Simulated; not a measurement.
# BaAl2Si2: from a trial structure to a relaxed crystal

Level of theory: DFT PBE, scalar-relativistic, plane waves, PAW. Cutoff 420 eV, Γ-centred k mesh, Gaussian smearing, no spin polarisation in the final step.

The start puts BaAl2Si2 on the sites of a reported K2GeAs2 cell (Ibam, No. 72), with Ba in place of Ge, Al in place of K, Si in place of As, at a guessed volume.

```
CELL_PARAMETERS angstrom
-3.31909 6.27737 3.09240
3.31909 -6.27737 3.09240
3.31909 6.27737 -3.09240
ATOMIC_POSITIONS crystal
Ba 0.25000 0.75000 0.50000
Ba 0.75000 0.25000 0.50000
Al 0.64440 0.66300 0.30740
Al 0.35560 0.33700 0.69260
Al 0.14440 0.83700 0.98140
Al 0.85560 0.16300 0.01860
Si 0.89700 0.67310 0.57010
Si 0.10300 0.32690 0.42990
Si 0.39700 0.82690 0.22390
Si 0.60300 0.17310 0.77610
```

Cell and atoms relax at zero pressure; the relaxation can't lower the symmetry of the start. After a coarse first stage the cell is made exact in the group found at 0.06 Å.

The zero of energy is the elements' standard structures at the same level; no fitted shifts are applied.

(1) Describe the relaxed structure.

(2) What are its volume, energy, density and gap?

Answers

(1) It ends in I4/mcm (No. 140). Conventional cell: a = 8.238 Å, c = 7.070 Å. Ba has 2 Ba at 3.54 Å, 8 Si at 3.55 Å and 8 Al at 3.69 Å; Al is coordinated by 3 Si at 2.41–2.43 Å; around Si lie 3 Al at 2.41–2.43 Å.

```xyz
10
Lattice="-4.1189 4.1189 3.5352 4.1189 -4.1189 3.5352 4.1189 4.1189 -3.5352" Properties=species:S:1:pos:R:3 pbc="T T T"
Ba    0.0000    0.0000    5.3029
Ba    0.0000    0.0000    1.7676
Al    5.1789    1.0599    0.0000
Al   -1.0599    3.0590    3.5352
Al    3.0590    1.0599    3.5352
Al    1.0599    3.0590    0.0000
Si    2.7666   -1.3523    3.5352
Si    1.3523    5.4712    0.0000
Si    1.3523    2.7666    3.5352
Si    2.7666    1.3523    0.0000
```

(2) The volume per atom is 23.99 Å³. The density is 3.43 g/cm³. The energy over the elements is -0.04 eV/atom and the gap on the 8×8×8 mesh is 0 eV (a metal).

The final run used a 8×8×8 mesh on its 10-atom cell and 0.10 eV smearing. The k mesh leaves about 4 meV/atom of noise in metals. A structure relaxed within its symmetry needn't be a true minimum.

Cost: 3 runs of about 6.7 core-minutes in all, on Arm Neoverse V1 (shared hosts).